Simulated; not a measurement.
# TlBiSe2 (element-swapped structure): how the settings move a single-point run

How sensitive is a single-point run of TlBiSe2 (element-swapped structure) to its settings? A reference run comes first, then four runs with altered input.

Program: an electronic-structure code. Level of theory: reference: DFT r2SCAN, plane waves, PAW, scalar-relativistic, no spin polarisation. These are calculated values, not measurements.

### 1 The structure to begin with

It takes space group R-3m (No. 166, trigonal). Conventional cell: a = 4.268 Å, b = 4.268 Å, c = 22.744 Å, α = 90.00°, β = 90.00°, γ = 120.00°. Around Tl (site symmetry -3m) lie 6 Se at 3.29 Å. Bi (site symmetry -3m) is surrounded by 6 Se at 2.95 Å. Around Se (site symmetry 3m) lie 3 Bi at 2.95 Å and 3 Tl at 3.29 Å.

Structure file:

```
Tl Bi Se
1.0
     2.13382    3.69589    0.00000
    -2.13382    3.69589    0.00000
     0.00000   -2.46393    7.58121
Tl Bi Se
1 1 2
Direct
  0.50000 0.50000 0.50000
  0.00000 0.00000 0.00000
  0.26240 0.26240 0.78720
  0.73760 0.73760 0.21280
```

### 2 Baseline

The input, input.yaml:

```yaml
crystal:
  lattice:
    - [2.133826, 3.69589, 0.0]
    - [-2.133826, 3.69589, 0.0]
    - [0.0, -2.463927, 7.58121]
  atoms:
    - { symbol: Tl, position: [0.5, 0.5, 0.5] }
    - { symbol: Bi, position: [0.0, 0.0, 0.0] }
    - { symbol: Se, position: [0.2624, 0.2624, 0.7872] }
    - { symbol: Se, position: [0.7376, 0.7376, 0.2128] }
  symmetry: { tolerance: 0.0003 }
kpoints:
  mp_grid: { grid: [5, 5, 5], shift: [0, 0, 0] }
magnetization:
  spin_polarized: false
scf:
  occupations: { method: cold, width: 0.0205 }
hamiltonian:
  pseudopotentials: { kind: paw }
  xc: r2scan
basis:
  ecutwfc: 500
output:
  forces: true
  stress: true
  eigenvalues: true
```

On the command line:

```bash
$ dft run input.yaml --threads 1 --pin off --max-ram 2560MiB --backend cpu --events-out ev --progress --plain --runs-dir out
```

Log (excerpt; [...] marks lines left out):

```text
Warning: crystal.lattice misses the space group found at crystal.symmetry.tolerance 3.0e-4 in a digit that the deck types, which is why this is a warning: making the lattice exact moves one of its numbers by a whole unit of that number's last typed decimal, or more. The operation that it [...]
Warning: RAYON_NUM_THREADS=1 ignored (pool sized by the plan → 1); use --threads N
[...]
Pseudopotentials: kind: paw
Pseudopotential: Tl, paw, valence charge 13, recommended cutoff 500 eV (meta_gga), Tl.paw
Pseudopotential: Bi, paw, valence charge 15, recommended cutoff 500 eV (meta_gga), Bi.paw
Pseudopotential: Se, paw, valence charge 16, recommended cutoff 500 eV (meta_gga), Se.paw
Functional definition: r2SCAN
[...]
Crystal: 4 atoms, lattice volume = 119.577 Å³
Basis set: ecut = 500 eV, 3069 PW (Γ), exchange–correlation on 128×128×240 points (64 copies of the dense FFT grid, shifted against one another)
Bands: 36, of which v1, the nominal top of the filled ones, is band 30 counted from 1 (29 counted from 0)
Symmetry: 12 space group operations
Space group: R-3m (ITA 166), of the structure as read, at distance tolerance 1.5e-3 Å
k-points: 19 of 125
[...]
SCF iter   1: F=—  HF=-34827.925587 eV  |F-HF|=—  |Δ(HF+E_count)|=         —  Δρ=5.54e-3  dr2=4.77e-2  dr2_τ=1.06e-2  ethr=1.77e-3  ⟨swp⟩=8.1  Hψ=3107  notcnv=0
[...]
SCF iter   7: F=-34827.924772 eV  HF=-34827.924772 eV  |F-HF|=3.98e-9  |Δ(HF+E_count)|=   7.87e-8  S|Δr|=    0.00e0  Δρ=3.43e-6  dr2=2.00e-8  dr2_τ=1.11e-9  ethr=1.67e-10  ⟨swp⟩=8.2  Hψ=2837  notcnv=0
[...]
SCF converged after 7 iterations
Stability not checked: this state was not tested for a lower state beside it, because cold or Methfessel-Paxton smearing, or corrected tetrahedra, fill the levels in a way that the test cannot read (fill_not_monotonic; see scf.lower_state_search)
Free energy (F): -34827.924772 eV
[...]
E sigma→0 (E₀):  -34827.924772 eV
Fermi energy:    8.399226 eV
Step filling:    the computed levels leave a gap of 0.4744 eV = 23.1 smearing widths at the electron count; against every level under it full and every level over it empty, smearing changes F+E_penalty+E_count by +7.53e-64 meV and its σ→0 estimate by -4.56e-60 meV
[...]
--- Forces (eV/Å), atoms counted from 1 ---
  atom   1  Tl     0.00000000     0.00000000     0.00000000
  atom   2  Bi    -0.00000000    -0.00000000     0.00000000
  atom   3  Se     0.00000000     0.00000001    -0.24273823
  atom   4  Se     0.00000000    -0.00000001     0.24273823
[...]
--- Stress (GPa, compression-positive) ---
        0.686227       0.000000       0.000000
        0.000000       0.686227      -0.000000
       -0.000000      -0.000000       0.801141
  P = ⅓ Tr σ = 0.7245 GPa (7.245 kbar)
--- Band table (eV; the first three rows and the last of 19) ---
[...]
```

Wall time 6.8 s (1 thread of Intel Xeon 6975P-C (Granite Rapids), shared host); peak memory 0.71 GiB.

### 3 Changing settings: mp_grid.shift [0.5, 0.5, 0.5]

input.yaml, as its differences from that of step 2:

```diff
@@ -12,3 +12,3 @@
 kpoints:
-  mp_grid: { grid: [5, 5, 5], shift: [0, 0, 0] }
+  mp_grid: { grid: [5, 5, 5], shift: [0.5, 0.5, 0.5] }
 magnetization:
```

On the command line:

```bash
$ dft run input.yaml --threads 1 --pin off --max-ram 2560MiB --backend cpu --events-out ev --progress --plain --runs-dir out
```

Log (excerpt; [...] marks lines left out):

```text
Warning: crystal.lattice misses the space group found at crystal.symmetry.tolerance 3.0e-4 in a digit that the deck types, which is why this is a warning: making the lattice exact moves one of its numbers by a whole unit of that number's last typed decimal, or more. The operation that it [...]
Warning: crystal.symmetry: narrowed to the stabiliser of the k-point mesh — unitary ops 12 → 4; excluded 8 operations that carry a point of the 5×5×5 mesh (shift [0.5, 0.5, 0.5]) off the mesh (the run samples exactly the mesh kpoints.mp_grid names, as under crystal.symmetry.detect: false, [...]
Warning: RAYON_NUM_THREADS=1 ignored (pool sized by the plan → 1); use --threads N
[...]
Pseudopotentials: kind: paw
Pseudopotential: Tl, paw, valence charge 13, recommended cutoff 500 eV (meta_gga), Tl.paw
Pseudopotential: Bi, paw, valence charge 15, recommended cutoff 500 eV (meta_gga), Bi.paw
Pseudopotential: Se, paw, valence charge 16, recommended cutoff 500 eV (meta_gga), Se.paw
Functional definition: r2SCAN
[...]
Crystal: 4 atoms, lattice volume = 119.577 Å³
[...]
SCF iter   7: F=-34827.917551 eV  HF=-34827.917551 eV  |F-HF|=3.91e-9  |Δ(HF+E_count)|=   8.50e-8  S|Δr|=    0.00e0  Δρ=3.53e-6  dr2=2.14e-8  dr2_τ=1.10e-9  ethr=1.67e-10  ⟨swp⟩=7.0  Hψ=5764  notcnv=0
[...]
SCF converged after 7 iterations
Stability not checked: this state was not tested for a lower state beside it, because cold or Methfessel-Paxton smearing, or corrected tetrahedra, fill the levels in a way that the test cannot read (fill_not_monotonic; see scf.lower_state_search)
Free energy (F): -34827.917551 eV
[...]
E sigma→0 (E₀):  -34827.917551 eV
Fermi energy:    8.478213 eV
Step filling:    the computed levels leave a gap of 1.1382 eV = 55.5 smearing widths at the electron count; against every level under it full and every level over it empty, smearing changes F+E_penalty+E_count by +0.00e0 meV and its σ→0 estimate by +0.00e0 meV
[...]
--- Forces (eV/Å), atoms counted from 1 ---
  atom   1  Tl     0.00000000     0.00000000     0.00000000
  atom   2  Bi     0.00000000     0.00000000     0.00000000
  atom   3  Se     0.00000000    -0.00667208    -0.20872002
  atom   4  Se     0.00000000     0.00667208     0.20872002
[...]
--- Stress (GPa, compression-positive) ---
        0.729655       0.000000       0.000000
        0.000000       0.702147      -0.037329
        0.000000      -0.037329       0.974323
  P = ⅓ Tr σ = 0.8020 GPa (8.020 kbar)
--- Band table (eV; the first three rows and the last of 39) ---
[...]
```

Run time: 11 s. Hardware: 1 thread of Intel Xeon 6975P-C (Granite Rapids), shared host; peak memory 0.75 GiB.

Changing the k-point mesh moves the energy by +1.8 meV/atom, and the gap on the mesh goes from 0.47 to 1.14 eV and the largest force goes from 0.24 to 0.21 eV/Å. The energy is not variational in the mesh, so the sign tells nothing. A gap read on a mesh depends on which points the mesh holds, and a coarse mesh shifts the density too. Cost: 11 s against 6.8 s.

### 4 Changing settings: occupations.method fermi_dirac, occupations.width 0.001, lower_state_search off

input.yaml, as its differences from that of step 2:

```diff
@@ -16,3 +16,4 @@
 scf:
-  occupations: { method: cold, width: 0.0205 }
+  occupations: { method: fermi_dirac, width: 0.001 }
+  lower_state_search: "off"
 hamiltonian:
```

On the command line:

```bash
$ dft run input.yaml --threads 1 --pin off --max-ram 2560MiB --backend cpu --events-out ev --progress --plain --runs-dir out
```

Log (excerpt; [...] marks lines left out):

```text
Warning: crystal.lattice misses the space group found at crystal.symmetry.tolerance 3.0e-4 in a digit that the deck types, which is why this is a warning: making the lattice exact moves one of its numbers by a whole unit of that number's last typed decimal, or more. The operation that it [...]
Warning: RAYON_NUM_THREADS=1 ignored (pool sized by the plan → 1); use --threads N
[...]
Pseudopotentials: kind: paw
Pseudopotential: Tl, paw, valence charge 13, recommended cutoff 500 eV (meta_gga), Tl.paw
Pseudopotential: Bi, paw, valence charge 15, recommended cutoff 500 eV (meta_gga), Bi.paw
Pseudopotential: Se, paw, valence charge 16, recommended cutoff 500 eV (meta_gga), Se.paw
Functional definition: r2SCAN
[...]
Crystal: 4 atoms, lattice volume = 119.577 Å³
Basis set: ecut = 500 eV, 3069 PW (Γ), exchange–correlation on 128×128×240 points (64 copies of the dense FFT grid, shifted against one another)
Bands: 36, of which v1, the nominal top of the filled ones, is band 30 counted from 1 (29 counted from 0)
Symmetry: 12 space group operations
Space group: R-3m (ITA 166), of the structure as read, at distance tolerance 1.5e-3 Å
k-points: 19 of 125
[...]
SCF iter   1: F=-34827.901457 eV  HF=-34827.925586 eV  |F-HF|=2.41e-2  |Δ(HF+E_count)|=         —  Δρ=5.54e-3  dr2=4.77e-2  dr2_τ=1.06e-2  ethr=1.77e-3  ⟨swp⟩=7.8  Hψ=3164  notcnv=0
[...]
SCF iter   7: F=-34827.924772 eV  HF=-34827.924772 eV  |F-HF|=4.07e-9  |Δ(HF+E_count)|=   7.80e-8  Δρ=3.40e-6  dr2=1.98e-8  dr2_τ=1.07e-9  ethr=1.67e-10  ⟨swp⟩=7.8  Hψ=2654  notcnv=0
[...]
SCF converged after 7 iterations
Free energy (F): -34827.924772 eV
[...]
E sigma→0 (E₀):  -34827.924772 eV
Fermi energy:    8.384785 eV
[...]
--- Forces (eV/Å), atoms counted from 1 ---
  atom   1  Tl     0.00000000     0.00000000     0.00000000
  atom   2  Bi    -0.00000000    -0.00000000     0.00000000
  atom   3  Se     0.00000000     0.00000001    -0.24273821
  atom   4  Se     0.00000000    -0.00000001     0.24273821
[...]
--- Stress (GPa, compression-positive) ---
        0.686226       0.000000       0.000000
        0.000000       0.686226      -0.000000
        0.000000      -0.000000       0.801141
  P = ⅓ Tr σ = 0.7245 GPa (7.245 kbar)
--- Band table (eV; the first three rows and the last of 19) ---
[...]
```

It took 7.2 s on 1 thread of Intel Xeon 6975P-C (Granite Rapids), shared host; peak memory 0.7 GiB.

The changed input (smearing and search for lower states) leaves the energy the same to the digits printed.

### 5 Changed: lower_state_search light, xc revpbe

input.yaml, as its differences from that of step 2:

```diff
@@ -17,5 +17,6 @@
   occupations: { method: cold, width: 0.0205 }
+  lower_state_search: light
 hamiltonian:
   pseudopotentials: { kind: paw }
-  xc: r2scan
+  xc: revpbe
 basis:
@@ -26 +27,5 @@
   eigenvalues: true
+  write_density: true
+  write_potential: true
+  elf: true
+  volumetric_format: npy
```

On the command line:

```bash
$ dft run input.yaml --threads 1 --pin off --max-ram 2560MiB --backend cpu --events-out ev --progress --plain --runs-dir out
```

Log (excerpt; [...] marks lines left out):

```text
Warning: crystal.lattice misses the space group found at crystal.symmetry.tolerance 3.0e-4 in a digit that the deck types, which is why this is a warning: making the lattice exact moves one of its numbers by a whole unit of that number's last typed decimal, or more. The operation that it [...]
Warning: RAYON_NUM_THREADS=1 ignored (pool sized by the plan → 1); use --threads N
[...]
Pseudopotentials: kind: paw
Pseudopotential: Tl, paw, valence charge 13, recommended cutoff 420 eV (normal), Tl.paw
Pseudopotential: Bi, paw, valence charge 15, recommended cutoff 420 eV (normal), Bi.paw
Pseudopotential: Se, paw, valence charge 16, recommended cutoff 420 eV (normal), Se.paw
Functional definition: revPBE
[...]
Crystal: 4 atoms, lattice volume = 119.577 Å³
Basis set: ecut = 500 eV, 3069 PW (Γ), exchange–correlation on 64×64×120 points (8 copies of the dense FFT grid, shifted against one another)
Bands: 36, of which v1, the nominal top of the filled ones, is band 30 counted from 1 (29 counted from 0)
Symmetry: 12 space group operations
[...]
SCF converged after 7 iterations
Stability not checked: this state was not tested for a lower state beside it, because cold or Methfessel-Paxton smearing, or corrected tetrahedra, fill the levels in a way that the test cannot read (fill_not_monotonic; see scf.lower_state_search)
Free energy (F): -34811.004365 eV
[...]
E sigma→0 (E₀):  -34811.004365 eV
Fermi energy:    8.556801 eV
Step filling:    the computed levels leave a gap of 0.2855 eV = 13.9 smearing widths at the electron count; against every level under it full and every level over it empty, smearing changes F+E_penalty+E_count by +6.58e-26 meV and its σ→0 estimate by -5.35e-23 meV
[...]
--- Forces (eV/Å), atoms counted from 1 ---
  atom   1  Tl    -0.00000000    -0.00000000     0.00000000
  atom   2  Bi     0.00000000     0.00000000     0.00000000
  atom   3  Se     0.00000000     0.00000001    -0.32026864
  atom   4  Se     0.00000000    -0.00000001     0.32026864
[...]
--- Stress (GPa, compression-positive) ---
        2.955532       0.000000       0.000000
       -0.000000       2.955532       0.000000
        0.000000       0.000000       2.906791
  P = ⅓ Tr σ = 2.9393 GPa (29.393 kbar)
--- Band table (eV; the first three rows and the last of 19) ---
[...]
```

It took 4.4 s on 1 thread of Intel Xeon 6975P-C (Granite Rapids), shared host; peak memory 0.47 GiB.

Total energies don't compare across a change of functional; the pressure goes from 0.7 to 2.9 GPa, the gap on the mesh goes from 0.47 to 0.29 eV and the largest force goes from 0.24 to 0.32 eV/Å. The search for lower states changed too.

### 6 Variant: symmetry.detect false, tolerance left out

input.yaml, as its differences from that of step 2:

```diff
@@ -10,3 +10,3 @@
     - { symbol: Se, position: [0.7376, 0.7376, 0.2128] }
-  symmetry: { tolerance: 0.0003 }
+  symmetry: { detect: false }
 kpoints:
```

On the command line:

```bash
$ dft run input.yaml --threads 1 --pin off --max-ram 2560MiB --backend cpu --events-out ev --progress --plain --runs-dir out
```

Log (excerpt; [...] marks lines left out):

```text
Warning: RAYON_NUM_THREADS=1 ignored (pool sized by the plan → 1); use --threads N
[...]
Pseudopotentials: kind: paw
Pseudopotential: Tl, paw, valence charge 13, recommended cutoff 500 eV (meta_gga), Tl.paw
Pseudopotential: Bi, paw, valence charge 15, recommended cutoff 500 eV (meta_gga), Bi.paw
Pseudopotential: Se, paw, valence charge 16, recommended cutoff 500 eV (meta_gga), Se.paw
Functional definition: r2SCAN
[...]
Crystal: 4 atoms, lattice volume = 119.577 Å³
Basis set: ecut = 500 eV, 3069 PW (Γ), exchange–correlation on 128×128×240 points (64 copies of the dense FFT grid, shifted against one another)
Bands: 36, of which v1, the nominal top of the filled ones, is band 30 counted from 1 (29 counted from 0)
Symmetry: 1 space group operations
k-points: 63 of 125 (time reversal used)
[...]
Free energy (F): -34827.924772 eV
[...]
E sigma→0 (E₀):  -34827.924772 eV
Fermi energy:    8.399226 eV
Step filling:    the computed levels leave a gap of 0.4744 eV = 23.1 smearing widths at the electron count; against every level under it full and every level over it empty, smearing changes F+E_penalty+E_count by +7.53e-64 meV and its σ→0 estimate by -4.56e-60 meV
[...]
--- Forces (eV/Å), atoms counted from 1 ---
  atom   1  Tl     0.00000000    -0.00000001    -0.00000466
  atom   2  Bi     0.00000000    -0.00000004    -0.00001074
  atom   3  Se     0.00000001     0.00000412    -0.24273580
  atom   4  Se     0.00000001    -0.00000405     0.24274056
[...]
--- Stress (GPa, compression-positive) ---
        0.686184      -0.000000       0.000000
       -0.000000       0.686269      -0.000031
        0.000000      -0.000031       0.801140
  P = ⅓ Tr σ = 0.7245 GPa (7.245 kbar)
--- Band table (eV; the first three rows and the last of 63) ---
[...]
```

It took 28 s on 1 thread of Intel Xeon 6975P-C (Granite Rapids), shared host; peak memory 0.74 GiB.

Energy and cycle count are those of the reference, so the change (use of symmetry) left the result and the number of cycles as they were. Cost: 28 s against 6.8 s.

### 7 Side by side

| run | ending | energy change | pressure (GPa) | gap (eV) | force (eV/Å) | cycles | time |
| --- | --- | --- | --- | --- | --- | --- | --- |
| reference | converged | 0 | 0.7 | 0.47 | 0.24 | 7 | 6.8 s |
| 1: mp_grid.shift [0.5, 0.5, 0.5] | converged | +1.8 meV/atom | 0.8 | 1.14 | 0.21 | 7 | 11 s |
| 2: occupations.method fermi_dirac, occupations.width 0.001, lower_state_search off | converged | 0.0 meV/atom (σ→0) | 0.7 | 0.47 | 0.24 | 7 | 7.2 s |
| 3: lower_state_search light, xc revpbe | converged | not comparable | 2.9 | 0.29 | 0.32 | 7 | 4.4 s |
| 4: symmetry.detect false, tolerance left out | converged | 0.0 meV/atom | 0.7 | 0.47 | 0.24 | 7 | 28 s |

Times don't compare one to one where runs were asked for different outputs or read a saved state (see the inputs); cycles may leave out searches for a lower state.

Residual by cycle in the longest SCF loop of each run; runs are numbered as in the table. The quantity is the density residual dr2, in eV.

```
cycle  reference    run 1    run 2    run 3    run 4
    1     0.0477   0.0496   0.0477  0.00261   0.0477
    2    0.00626  0.00653  0.00626   7.1e-4  0.00626
    3     6.9e-4   7.3e-4   6.9e-4   1.8e-4   6.9e-4
    4     5.9e-5   6.2e-5   5.9e-5   1.3e-5   5.9e-5
    5     4.4e-6   4.7e-6   4.4e-6   3.3e-6   4.4e-6
    6     1.5e-7   1.7e-7   1.5e-7   5.0e-7   1.6e-7
    7     2.0e-8   2.1e-8   2.0e-8   2.7e-8   2.1e-8
```

The pressure spans 0.7 to 2.9 GPa over the reference and the converged variants. The gap spans 0.29 to 1.14 eV over the reference and the converged variants (gaps read on unlike meshes, which can miss the band edges). The gap of the reference lacks spin-orbit coupling, though the cell holds Tl and Bi.

Caveats on the reference run: spin-orbit coupling, which can shrink the gap with elements this heavy, is left out; the structure is made up and not relaxed.

These are semilocal Kohn-Sham gaps, which aren't the measured quantity. Such gaps usually fall short of the measured ones; spin-orbit coupling, left out here, narrows gaps with Bi, Tl, so the two errors partly cancel.
